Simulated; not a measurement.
An input:

```yaml
crystal:
  lattice:
    - [-4.4377574087, 4.4379705162, 2.4268373773]
    - [4.4379705162, -4.4377574087, 2.4268373773]
    - [4.4777429893, 4.4777429893, -2.4264470705]
  atoms:
    - { symbol: Rb, position: [0.9999991224, 8.776e-07, 0.0] }
    - { symbol: Rb, position: [0.7500008776, 0.2499991224, 0.5] }
hamiltonian:
  xc: r2scan
  pseudopotentials:
    kind: paw
    paw:
      Rb: "pseudopotentials/Rb.paw"
basis:
  ecutwfc: 500
  fft_grid_basis: typed
kpoints:
  mp_grid: { grid: [12, 12, 8], shift: [0, 0, 0] }
magnetization:
  spin_polarized: false
scf:
  occupations: { method: fermi_dirac, width: 0.1 }
```

and its output:

```
Engine: dft, x86_64-unknown-linux-gnu
Pseudopotentials: kind: paw
Pseudopotential: Rb, paw, valence charge 9, recommended cutoff 500 eV (meta_gga) 
Functional definition: r2SCAN
  parameter k0 = 0.174
  parameter k1 = 0.065
  parameter a1 = 4.9479
  exchange = r2scan_x(k0 = k0, k1 = k1, a1 = a1)
  correlation = r2scan_c
Crystal: 2 atoms, lattice volume = 192.905 Å³
Basis set: ecut = 500 eV, 4877 PW (Γ), exchange–correlation on 200×200×200 points (64 copies of the dense FFT grid, shifted against one another)
Bands: 13, of which v1, the nominal top of the filled ones, is band 9 counted from 1 (8 counted from 0)
Symmetry: 4 space group operations
Space group: C2/c (ITA 15), of the structure as read, at distance tolerance 5.8e-5 Å
k-points: 320 of 1152
Non-local potential: Rb, projectors of the file, l = 0: 3, l = 1: 2, l = 2: 2
PAW form: soft (Blöchl's): semilocal exchange-correlation on the pseudo side does not see the compensation charge
PAW frozen core: Rb, regenerated for the run's functional (the file was generated under x = pbe(κ = 0.804, μ = 0.2195149727645171), c = pbe(β = 0.06672455060314922))
PAW one-centre angular grid: Rb, 302 points (default); XC on 160 Gauss nodes
Initial density: superposition of atomic densities (neutral atoms: chi_scale 0, normalization atom), corrected by the library's trained network
Initial wavefunctions: pseudopotential atomic-orbital guess
Functional: x = r2scan, c = r2scan; τ floored in thin density (d = 2e-4 eV/Å³)
SCF iter   1: F=—  HF=-6555.891061 eV  |F-HF|=—  |Δ(HF+E_count)|=         —  Δρ=2.35e-3  dr2=7.13e-3  dr2_τ=1.05e-3  ethr=1.77e-3  ⟨swp⟩=7.3  Hψ=28366  notcnv=0
SCF iter   2: F=—  HF=-6555.898549 eV  |F-HF|=—  |Δ(HF+E_count)|=   7.49e-3  Δρ=1.54e-3  dr2=3.60e-3  dr2_τ=1.50e-4  ethr=3.96e-5  ⟨swp⟩=2.2  Hψ=10384  notcnv=0
SCF iter   3: F=—  HF=-6555.903088 eV  |F-HF|=—  |Δ(HF+E_count)|=   4.54e-3  Δρ=4.58e-4  dr2=5.72e-4  dr2_τ=9.55e-5  ethr=2.00e-5  ⟨swp⟩=2.0  Hψ=7680  notcnv=0
SCF iter   4: F=—  HF=-6555.903048 eV  |F-HF|=—  |Δ(HF+E_count)|=   4.03e-5  Δρ=1.53e-4  dr2=1.51e-4  dr2_τ=1.10e-5  ethr=3.18e-6  ⟨swp⟩=2.9  Hψ=6954  notcnv=0
SCF iter   5: F=—  HF=-6555.903099 eV  |F-HF|=—  |Δ(HF+E_count)|=   5.06e-5  Δρ=7.36e-5  dr2=1.49e-5  dr2_τ=3.14e-6  ethr=8.36e-7  ⟨swp⟩=2.9  Hψ=6895  notcnv=0
SCF iter   6: F=—  HF=-6555.903188 eV  |F-HF|=—  |Δ(HF+E_count)|=   8.91e-5  Δρ=1.47e-5  dr2=6.38e-7  dr2_τ=2.92e-8  ethr=8.27e-8  ⟨swp⟩=2.2  Hψ=6647  notcnv=0
SCF iter   7: F=—  HF=-6555.903188 eV  |F-HF|=—  |Δ(HF+E_count)|=   6.93e-7  Δρ=1.23e-5  dr2=2.22e-7  dr2_τ=1.11e-7  ethr=5.56e-10  ⟨swp⟩=3.0  Hψ=11303  notcnv=0
SCF iter   8: F=-6555.903188 eV  HF=-6555.903189 eV  |F-HF|=7.40e-8  |Δ(HF+E_count)|=   1.11e-7  Δρ=4.42e-6  dr2=6.32e-8  dr2_τ=1.44e-8  ethr=5.56e-10  ⟨swp⟩=2.3  Hψ=8535  notcnv=0
SCF 1 converged in 8 iterations: F = -6555.903188 eV  dr2 = 6.32e-8
SCF converged after 8 iterations
Free energy (F): -6555.903188 eV
Harris-Foulkes:  -6555.903189 eV  (|F-HF|=7.40e-8)
Internal energy: -6555.846367 eV  (E = F + TS)
E sigma→0 (E₀):  -6555.874778 eV
Entropy (-TS):   -0.056822 eV (-28.411 meV/atom)
Fermi energy:    1.790259 eV
--- Per-component energies (eV) ---
  E_band       = -255.748909
  E_kinetic    = 382.426473
  E_local      = -1453.508112  (includes V_loc(G=0)·N_el)
  E_nonlocal   = 344.960875
  E_hartree    = 413.090875
  E_xc         = -245.946083
  E_vxc        = -297.343966  (∫ρ·V_xc dr)
  E_paw        = -5269.630704  (= ΣΔE_a)
  E_vpaw       = -75.027090  (= ΣTr[D̂ρ^β])
  E_aug_tail   = -0.000001  (compensation charges beyond the density's cutoff)
  E_vtau       = 16.564675  (kinetic-family band-sum trace: ∫τ·v_τ [+ j·A + Jᵃ·Aᵃ] dr)
  E_ewald      = -726.945835
  E_core_change = -0.293855  (= ΣΔE_core)
  E_smearing   = -0.056822  (= −TS)
  E_closure    = 0.000000  (closes the sum)
  Σ components = -6555.903188   (vs F -6555.903188, Δ=0.00e0)
```

Command:

```sh
dft run input.yaml --threads 1 --pin off --max-ram 3584MiB --backend cpu --events-out ev --progress --plain --runs-dir out
```

On 1 thread of Intel(R) Xeon(R) Platinum 8259CL CPU @ 2.50GHz (Skylake/Cascade Lake) (shared host) this took about 86 s of wall time and 85 s of CPU time.
